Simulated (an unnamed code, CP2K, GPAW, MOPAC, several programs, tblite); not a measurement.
# Many methods on one cell: MgGeSb2 (ordering on wurtzite)

MgGeSb2, ordered on the wurtzite lattice (P3m1) with 4 atoms a cell, relaxed with r2SCAN in the unnamed code, was computed with several methods. It is trigonal, P3m1 (No. 156); conventional cell a = 4.454 Å, c = 7.430 Å, 31.92 Å³ an atom. Around Mg lie 4 Sb at 2.71–2.91 Å; around Ge lie 4 Sb at 2.59–2.79 Å; around Sb lie 3 Ge at 2.79 Å and 1 Mg at 2.91 Å; around Sb lie 1 Ge at 2.59 Å and 3 Mg at 2.71 Å. No spin polarisation and no zero-point or thermal motion; the cell was built from a prototype and may be hypothetical.

```
CELL_PARAMETERS angstrom
4.45422 0.00000 0.00000
-2.22711 3.85746 0.00000
0.00000 0.00000 7.42999
ATOMIC_POSITIONS crystal
Mg 0.33333 0.66667 0.98389
Ge 0.66667 0.33333 0.52095
Sb 0.33333 0.66667 0.37606
Sb 0.66667 0.33333 0.86910
```

Gaps and times are for a single point on this cell; volume and bulk modulus come from each method's own relaxation or energy curve at fixed shape, which is too stiff where a cell has free coordinates or axes. Times are rough, from shared hosts (Arm Neoverse V2), and each method has its own mesh and cell size. A double dagger marks a value from a curve with shape and coordinates held. PM7 (MOPAC): levels, charges or heat of formation failed a check of plausibility, so no values are given. A star marks a curve whose lowest point is an end point. PM6 (MOPAC), PM7 (MOPAC), GFN1-xTB (tblite) treat a cluster of cells at its zone centre, which samples few k points: where these miss a band edge, the gap comes out too large for that reason alone. Gaps from k meshes are read at a limited set of points (mesh, symmetry points, PBE's band edges), so each method's own least gap may be somewhat smaller. xTB and the PM methods were fitted mostly to molecules, and can miss a solid's gap by electronvolts. Minimal bases can be far off for gaps. d marks a direct gap, i an indirect one (no mark: not told apart), a dash a value that wasn't computed or didn't pass its checks.

| method | kind | gap (eV) | own volume (Å³/atom) | bulk modulus (GPa) | atoms computed | processor time |
| --- | --- | --- | --- | --- | --- | --- |
| light PBE (260 eV and a coarse mesh) | light plane-wave | overlap 0.47 | – | – | 4 | 3.4 s |
| GFN1-xTB (tblite) | tight binding | 0 | 28.94*‡ | 63*‡ | 72 | – |
| PM7 (MOPAC) | semi-empirical | – | – | – | 72 | – |
| PBE | semilocal | overlap 0.43 | 32.83 | 37‡ | 4 | 10 s |
| PBE/SZV (CP2K) | small basis | overlap 0.13 | – | – | 4 | – |
| PBE/DZVP (CP2K) | small basis | overlap 0.44 | – | – | 4 | – |
| r2SCAN | semilocal | overlap 0.33 | 31.92 | 43‡ | 4 | 22 s |
| PBE/single zeta (GPAW) | small basis | overlap 0.45 | – | – | 4 | – |
| PM6 (MOPAC) | semi-empirical | 4.03 | – | – | 72 | – |

Volumes against r2SCAN's: PBE +2.9 %.

Runs without a result: GFN2-xTB (tblite) (single point).

With PBE and r2SCAN the bands overlap or touch, or nearly. Semilocal functionals can close a real gap, so this doesn't show a metal; small gaps of other methods may in turn close between the points read or with spin-orbit coupling, and the solid may be a semimetal.

No spin-orbit coupling is included; it can move band edges with weight on the heavy atoms by tenths of an eV.
